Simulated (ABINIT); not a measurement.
# CoGe2 (P4/mmm) in ABINIT: single point with PBEsol+U

Aim: the single point of CoGe2 with PBEsol+U.

All numbers are computed with ABINIT 10.8.3 (patched build); they aren't measurements. Logs are shortened: lines on timing, memory, paths and dates and some standing lists are left out, and cuts for length are marked. The log counts tension as positive stress, the text compression.

## Step 1: The cell of the first run

It takes space group P4/mmm (No. 123, tetragonal). The conventional cell has a = 4.024 Å, b = 4.024 Å, c = 2.653 Å, α = 90.00°, β = 90.00°, γ = 90.00°. Co (site symmetry 4/mmm) has 8 Ge at 2.41 Å and 2 Co at 2.65 Å as nearest neighbours. Ge (site symmetry mmm) has 4 Co at 2.41 Å and 2 Ge at 2.65 Å as nearest neighbours.

The cell was built by a generator and needn't be a form met in nature.

## Step 2: Single point, PBEsol+U, collinear spin, ferromagnetic start (cell squeezed)

run.abi

```
# Pseudopotentials
pp_dirpath "./"
pseudos "Co.GGA_PBE-dft.xml, Ge.GGA_PBE-dft.xml"

# Structure
acell 7.6040716514 7.6040716514 5.0141602802
rprim
     1.0000000000     0.0000000000     0.0000000000
     0.0000000000     1.0000000000     0.0000000000
     0.0000000000     0.0000000000     1.0000000000
ntypat 2
znucl 27 32
natom 3
typat 1 2 2
xred
     0.0000000000     0.0000000000     0.0000000000
     0.5000000000     0.0000000000     0.5000000000
     0.0000000000     0.5000000000     0.5000000000
chkprim 0
chksymtnons 0
tolsym 1.0e-6

# Plane-wave basis
ecut 435.382180 eV
pawecutdg 32.0
pawxcdev 0
pawovlp 30

# k points
kptopt 1
ngkpt 5 5 8
nshiftk 1
shiftk 0.0 0.0 0.0

# Exchange and correlation
ixc -116133

# Bands and occupations
nband 28
occopt 3
tsmear 0.05 eV

# Spin
nsppol 2
spinat
     0.0000000000     0.0000000000     2.0000000000
     0.0000000000     0.0000000000     0.0000000000
     0.0000000000     0.0000000000     0.0000000000

# DFT+U
usepawu 1
lpawu 2 -1
upawu 6.2 0.0 eV
jpawu 0.9 0.0 eV

# SCF cycle
nstep 100
tolvrs 1.0e-9

# Output
iomode 3
prtwf 0
prtden 0
prteig 0
prtebands 0
prtvol 2
```

Potentials or basis: unnamed-code PAW PBE default generated set, frozen core.

On the command line:

```bash
abinit run.abi > log 2>&1
```

run.abo:

```text
[... set-up lines left out ...]
 ETOT  1  -335.92568512131    -3.359E+02 2.806E+00 9.096E+01 2.224E-01 2.224E-01
 ETOT  2  -337.87540337601    -1.950E+00 2.355E-01 8.482E+02 1.076E+00 1.298E+00
 ETOT  3  -337.21299231746     6.624E-01 1.214E-01 4.906E+01 9.695E-01 3.289E-01
 ETOT  4  -337.38853911574    -1.755E-01 5.773E-02 1.625E+02 5.932E-01 9.221E-01
 ETOT  5  -337.27423038403     1.143E-01 6.228E-02 1.682E+01 2.394E-01 6.827E-01
 ETOT  6  -337.27146391482     2.766E-03 1.527E-02 9.604E+00 6.288E-03 6.764E-01
 ETOT  7  -337.26598462658     5.479E-03 8.725E-03 5.573E-01 3.378E-02 6.426E-01
 ETOT  8  -337.26637650922    -3.919E-04 1.290E-02 2.479E-01 7.677E-03 6.350E-01
 ETOT  9  -337.26659584554    -2.193E-04 9.999E-03 3.746E-02 1.293E-02 6.220E-01
 ETOT 10  -337.26669222027    -9.637E-05 6.296E-03 5.590E-02 1.954E-02 6.025E-01
 ETOT 11  -337.26672115829    -2.894E-05 7.821E-03 4.346E-02 6.614E-03 5.959E-01
 ETOT 12  -337.26670698414     1.417E-05 1.699E-03 5.422E-03 3.001E-03 5.989E-01
 ETOT 13  -337.26671279227    -5.808E-06 1.596E-03 1.103E-03 3.471E-03 6.024E-01
 ETOT 14  -337.26671282016    -2.789E-08 1.055E-03 8.621E-04 1.052E-03 6.013E-01
 ETOT 15  -337.26671282499    -4.830E-09 7.501E-04 1.411E-04 7.058E-04 6.020E-01
 ETOT 16  -337.26671278090     4.409E-08 9.152E-04 4.001E-06 7.505E-04 6.028E-01
 ETOT 17  -337.26671283544    -5.454E-08 5.041E-04 2.549E-06 4.949E-04 6.032E-01
 ETOT 18  -337.26671284939    -1.395E-08 6.742E-04 1.609E-07 3.606E-04 6.036E-01
 ETOT 19  -337.26671285513    -5.736E-09 3.059E-04 5.130E-08 3.189E-04 6.039E-01
 ETOT 20  -337.26671285578    -6.539E-10 4.449E-04 3.200E-08 1.036E-05 6.039E-01
 ETOT 21  -337.26671285582    -4.110E-11 1.727E-04 2.509E-09 2.593E-06 6.039E-01
 ETOT 22  -337.26671285585    -2.649E-11 2.703E-04 2.368E-09 1.820E-06 6.039E-01
 ETOT 23  -337.26671285585    -4.434E-12 9.401E-05 1.120E-10 1.265E-06 6.039E-01

 At SCF step   23       nres2   =  1.12E-10 < tolvrs=  1.00E-09 =>converged.

 Cartesian components of stress tensor (hartree/bohr^3)
  sigma(1 1)=  2.77209058E-05  sigma(3 2)=  0.00000000E+00
  sigma(2 2)=  2.77209058E-05  sigma(3 1)=  0.00000000E+00
  sigma(3 3)= -5.37259658E-05  sigma(2 1)=  0.00000000E+00

--- !ResultsGS
iteration_state: {dtset: 1, }
comment   : Summary of ground state results
lattice_vectors:
- [  7.6040717,   0.0000000,   0.0000000, ]
- [  0.0000000,   7.6040717,   0.0000000, ]
- [  0.0000000,   0.0000000,   5.0141603, ]
lattice_lengths: [   7.60407,    7.60407,    5.01416, ]
lattice_angles: [ 90.000,  90.000,  90.000, ] # degrees, (23, 13, 12)
lattice_volume:   2.8992830E+02
convergence: {deltae: -4.434E-12, res2:  1.120E-10, residm:  9.401E-05, diffor: null, }
etotal    :  -3.37266713E+02
entropy   :   0.00000000E+00
fermie    :   2.91298888E-01
cartesian_stress_tensor: # hartree/bohr^3
- [  2.77209058E-05,   0.00000000E+00,   0.00000000E+00, ]
- [  0.00000000E+00,   2.77209058E-05,   0.00000000E+00, ]
- [  0.00000000E+00,   0.00000000E+00,  -5.37259658E-05, ]
pressure_GPa:  -1.6827E-02
xred      :
- [  0.0000E+00,   0.0000E+00,   0.0000E+00, Co]
- [  5.0000E-01,   0.0000E+00,   5.0000E-01, Ge]
- [  0.0000E+00,   5.0000E-01,   5.0000E-01, Ge]
cartesian_forces: # hartree/bohr
- [ -0.00000000E+00,  -0.00000000E+00,  -0.00000000E+00, ]
[... 983 lines left out ...]
   Integrated=    4.5000E+01
 Spin up density      [el/Bohr^3]
)     Maximum=    4.4523E+00  at reduced coord.    0.0000    0.0000    0.0000
)Next maximum=    4.0989E+00  at reduced coord.    0.0000    0.5000    0.5185
)     Minimum=    3.0107E-03  at reduced coord.    0.5000    0.5000    0.0000
)Next minimum=    3.0444E-03  at reduced coord.    0.5000    0.4750    0.0000
   Integrated=    2.2783E+01
 Spin down density    [el/Bohr^3]
)     Maximum=    4.1016E+00  at reduced coord.    0.0000    0.5000    0.5185
)Next maximum=    4.1016E+00  at reduced coord.    0.5000    0.0000    0.5185
)     Minimum=    2.8150E-03  at reduced coord.    0.5000    0.5000    0.0000
)Next minimum=    2.8518E-03  at reduced coord.    0.5000    0.4750    0.0000
   Integrated=    2.2217E+01
 Magnetization (spin up - spin down) [el/Bohr^3]
)     Maximum=    4.0518E-01  at reduced coord.    0.0000    0.0000    0.0000
)Next maximum=    3.7540E-01  at reduced coord.    0.0000    0.0000    0.9630
)     Minimum=   -2.6661E-03  at reduced coord.    0.5000    0.0000    0.4815
)Next minimum=   -2.6661E-03  at reduced coord.    0.0000    0.5000    0.4815
   Integrated=    5.6691E-01
 Relative magnetization (=zeta, between -1 and 1)
)     Maximum=    1.7152E-01  at reduced coord.    0.0000    0.0000    0.7037
)Next maximum=    1.7152E-01  at reduced coord.    0.0000    0.0000    0.2963
)     Minimum=   -3.1307E-02  at reduced coord.    0.1500    0.0000    0.4815
)Next minimum=   -3.1307E-02  at reduced coord.    0.8500    0.0000    0.4815

--- !EnergyTerms
iteration_state     : {dtset: 1, }
comment             : Components of total free energy in Hartree
kinetic             :  2.52828072376324E+01
hartree             :  1.25737466113774E+02
xc                  : -1.14074086144306E+01
Ewald energy        : -2.00413740591656E+02
psp_core            :  1.11220371181114E+01
local_psp           : -2.97607876901977E+02
PAW spherical_terms :  1.00204751355997E+01
internal            : -3.37266240502945E+02
'-kT*entropy'       : -4.71941819721365E-04
total_energy        : -3.37266712444765E+02
total_energy_eV     : -9.17749478024671E+03
...

--- !EnergyTermsDC
iteration_state     : {dtset: 1, }
comment             : '"Double-counting" decomposition of free energy'
band_energy         : -2.74519303768818E+01
Ewald energy        : -2.00413740591656E+02
psp_core            :  1.11220371181114E+01
xc_dc               : -1.24736334647379E+02
PAW spherical_terms :  4.21372758377182E+00
internal            : -3.37266240914033E+02
'-kT*entropy'       : -4.71941819721365E-04
total_energy_dc     : -3.37266712855853E+02
total_energy_dc_eV  : -9.17749479143297E+03
...

--- !EnergyTermsWithPAWCore
iteration_state     : {dtset: 1, }
comment             : 'Components of total free energy, including PAW core contributions'
Total energy        : -5.52789262345869E+03
Total energy DC     : -5.52789262386978E+03
Total energy (eV)   : -1.50421621303244E+05
Total energy DC (eV): -1.50421621314430E+05
...

 Cartesian components of stress tensor (hartree/bohr^3)
  sigma(1 1)=  2.77209058E-05  sigma(3 2)=  0.00000000E+00
  sigma(2 2)=  2.77209058E-05  sigma(3 1)=  0.00000000E+00
  sigma(3 3)= -5.37259658E-05  sigma(2 1)=  0.00000000E+00

-Cartesian components of stress tensor (GPa)         [Pressure= -1.6827E-02 GPa]
- sigma(1 1)=  8.15577206E-01  sigma(3 2)=  0.00000000E+00
- sigma(2 2)=  8.15577206E-01  sigma(3 1)=  0.00000000E+00
- sigma(3 3)= -1.58067249E+00  sigma(2 1)=  0.00000000E+00

== END DATASET(S) ==============================================================
================================================================================

 -outvars: echo values of variables after computation  --------
            acell      7.6040716514E+00  7.6040716514E+00  5.0141602802E+00 Bohr
           etotal     -3.3726671286E+02
            fcart     -0.0000000000E+00 -0.0000000000E+00 -0.0000000000E+00
                      -0.0000000000E+00 -0.0000000000E+00 -0.0000000000E+00
                      -0.0000000000E+00 -0.0000000000E+00 -0.0000000000E+00
           strten      2.7720905781E-05  2.7720905781E-05 -5.3725965807E-05
                       0.0000000000E+00  0.0000000000E+00  0.0000000000E+00
           xangst      0.0000000000E+00  0.0000000000E+00  0.0000000000E+00
                       2.0119507126E+00  0.0000000000E+00  1.3266896751E+00
                       0.0000000000E+00  2.0119507126E+00  1.3266896751E+00
             xred      0.0000000000E+00  0.0000000000E+00  0.0000000000E+00
                       5.0000000000E-01  0.0000000000E+00  5.0000000000E-01
                       0.0000000000E+00  5.0000000000E-01  5.0000000000E-01
 Calculation completed.
```

Wall time 4.5 min (1 thread of Arm Neoverse V2, shared host); peak memory 0.36 GiB.

Results:

- Free energy: -9177.4948 eV
- Pressure: 0.0 GPa
- Band gap on the k mesh: none (metal or under the smearing width)
- Net moment: 0.57 μB per cell
- Site moments: Co +0.60; Ge -0.02 μB

Eigenvalues of the final occupation matrices:
```
  site  spin  trace               eigenvalues
atom 1     1   4.41  0.85 0.85 0.86 0.90 0.94
atom 1     2   3.78  0.54 0.66 0.84 0.84 0.89
```

Caveat: the PAW data sets were made with another functional, which shifts forces and pressure a little; the U is typed as a test and isn't derived for this compound; the atomic spheres overlap.
